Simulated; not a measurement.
Space group Cmc2_1 (No. 36). a = 10.185 Å, b = 5.780 Å, c = 5.155 Å, α = 90.00°, β = 90.00°, γ = 90.00°
```csv
atom,site,symmetry,x,y,z
Y,4a,m..,0.0000,0.6923,0.9703
Al,8b,1,0.8247,0.1653,0.9950
N,8b,1,0.8069,0.1386,0.3608
N,4a,m..,0.0000,0.2911,0.9381
```

Equation of state of this YAl2N3 structure (not necessarily the ground state), with shape and atoms relaxed at each volume where symmetry leaves them free. Method: DFT PBE, scalar-relativistic, plane waves, PAW.

Cutoff 420 eV; k points 6×6×6 on the computed 12-atom cell (Γ-centred); Gaussian smearing, width 0.02 eV; no spin polarisation.

| V (Å³/atom) | E − E(largest V) (meV/atom) | P (GPa) | gap on mesh (eV) |
| --- | --- | --- | --- |
| 11.127 | 58.34 | 26.57 | 2.20 |
| 11.506 | 5.39 | 18.37 | 2.22 |
| 11.886 | -29.55 | 11.31 | 2.25 |
| 12.265 | -48.92 | 5.22 | 2.27 |
| 12.644 | -54.91 | -0.03 | 2.30 |
| 13.024 | -49.33 | -4.56 | 2.31 |
| 13.403 | -33.82 | -8.46 | 2.33 |
| 13.909 | 0.00 | -12.83 | 2.36 |

Q: Fit a third-order Birch–Murnaghan equation, E = E0 + (9V0B0/16)·[(x − 1)³B0' + (x − 1)²(6 − 4x)] with x = (V0/V)^(2/3), to E(V).

A: V0 = 12.64 Å³/atom, B0 = 162 GPa, B0' = 3.9.

The cell was found from a proposed guess, not taken from experiment.

Timing: of two of the runs behind this (PBE cell relaxation; inputs of 12 atoms), the shorter took 41 s of wall time and the longer 3.5 min, on one thread of Arm Neoverse V2. Launch command: `dft run input.yaml --threads 1 --pin off --max-ram 2560MiB --backend cpu --events-out ev --progress --plain --runs-dir out`. The hosts were shared, so the times are rough. The program was a development build.
